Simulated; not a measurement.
# Structure optimisation: mercury, dhcp

Method: DFT, LDA (PW92), plane waves (420 eV) with PAW, scalar-relativistic. (PAW data from PBE, frozen cores regenerated.)

k-point mesh 11×11×3, Fermi-Dirac smearing 0.1 eV, no spin polarisation. Cell and atoms relax.

Starting structure:

```cif
data_structure
_symmetry_space_group_name_H-M 'P 1'
_symmetry_Int_Tables_number 1
_cell_length_a 3.1955
_cell_length_b 3.1955
_cell_length_c 10.4364
_cell_angle_alpha 90.000
_cell_angle_beta 90.000
_cell_angle_gamma 120.000
_cell_volume 92.29
loop_
_atom_site_label
_atom_site_type_symbol
_atom_site_fract_x
_atom_site_fract_y
_atom_site_fract_z
_atom_site_occupancy
Hg1 Hg 0.00000 0.00000 0.00000 1
Hg2 Hg 0.00000 0.00000 0.50000 1
Hg3 Hg 0.33333 0.66667 0.25000 1
Hg4 Hg 0.66667 0.33333 0.75000 1
```

Task: The pressure at the start is -1.8 GPa. By how much does the volume change?

Result: From 23.07 to 22.17 Å³ per atom, -3.9 %. The final cell has a = 3.122 Å, c = 10.509 Å (c/a = 3.366).

Task: How much energy does the relaxation gain?

Result: 6.3 meV per atom.

Path of the relaxation (the plane waves are chosen anew near the end, which can shift the energy a little):

```csv
step,E − E(final) (meV/atom),V (Å³/atom),P (GPa),max force (eV/Å)
0,6.26,23.073,-1.78,0.000
1,0.46,22.089,0.22,0.000
2,0.10,22.159,0.04,0.000
3,-0.23,22.175,-0.01,0.000
4,0.00,22.175,-0.01,0.000
```

Timing: the run behind this (4 atoms in its input) took 14 s on 2 threads of Arm Neoverse V1. The host was shared with other jobs. The program was a development build.
